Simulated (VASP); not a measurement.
## ZrS2 (CdCl2 (3R octahedral) bulk): one PBEsol single-point calculation in two programs

```cif
data_structure
_symmetry_space_group_name_H-M 'P 1'
_symmetry_Int_Tables_number 1
_cell_length_a 6.3548
_cell_length_b 6.3548
_cell_length_c 6.3548
_cell_angle_alpha 33.651
_cell_angle_beta 33.651
_cell_angle_gamma 33.651
_cell_volume 70.20
loop_
_atom_site_label
_atom_site_type_symbol
_atom_site_fract_x
_atom_site_fract_y
_atom_site_fract_z
_atom_site_occupancy
Zr1 Zr 0.00000 0.00000 0.00000 1
S1 S 0.25323 0.25323 0.25323 1
S2 S 0.74677 0.74677 0.74677 1
```

Datasets and cutoffs are each program's own. VASP's cell holds 24 valence electrons and the unnamed code's 24. The unnamed code's stress includes a Pulay correction; VASP's doesn't.

Cutoffs: 520 eV in VASP, 420 eV in the unnamed code. k meshes: 8×8×8 and 8×8×8.

```json
{"": "gap between bands v and c", "VASP": "0.74 eV", "unnamed code": "0.73 eV"}
{"": "least direct gap", "VASP": "1.53 eV", "unnamed code": "1.52 eV"}
{"": "pressure", "VASP": "-1.8 GPa", "unnamed code": "-1.8 GPa"}
{"": "largest force", "VASP": "0.14 eV/Å", "unnamed code": "0.16 eV/Å"}
```

Band v is the last that the valence electrons fill when counted band by band, and c is the next. Levels in eV from the top of v, the unnamed code:

```
point    v−1      v     c   c+1
    Γ  -0.10  -0.05  1.47  1.47
    L  -1.42  -1.00  1.23  3.19
   B1  -1.81  -1.31  2.09  2.81
    B  -1.81  -1.31  2.09  2.81
    Z  -0.23  -0.23  1.49  1.49
    X  -1.88  -1.36  2.12  2.93
    Q  -1.88  -1.36  2.12  2.93
    F  -1.22  -1.08  0.73  3.20
```

VASP:

| point | v−1 | v | c | c+1 |
| --- | --- | --- | --- | --- |
| Γ | -0.10 | -0.05 | 1.48 | 1.48 |
| L | -1.43 | -0.99 | 1.24 | 3.20 |
| B1 | -1.81 | -1.31 | 2.10 | 2.82 |
| B | -1.81 | -1.31 | 2.10 | 2.82 |
| Z | -0.22 | -0.22 | 1.50 | 1.50 |
| X | -1.89 | -1.36 | 2.12 | 2.94 |
| Q | -1.89 | -1.36 | 2.12 | 2.94 |
| F | -1.22 | -1.08 | 0.74 | 3.21 |

Forces (eV/Å), VASP:

```csv
atom,Fx,Fy,Fz
Zr,0.000,0.000,0.000
S,0.000,0.000,0.145
S,0.000,0.000,-0.145
```

unnamed code:

| atom | Fx | Fy | Fz |
| --- | --- | --- | --- |
| Zr | 0.000 | 0.000 | 0.000 |
| S | 0.000 | 0.000 | 0.162 |
| S | 0.000 | 0.000 | -0.162 |

Timing: the PBEsol single point behind this (3 atoms in its input) needed 94 s of wall time on one MPI rank of Intel Xeon 6975P-C. Command: `mpirun -np 1 vasp_std`. The host was shared with other jobs.
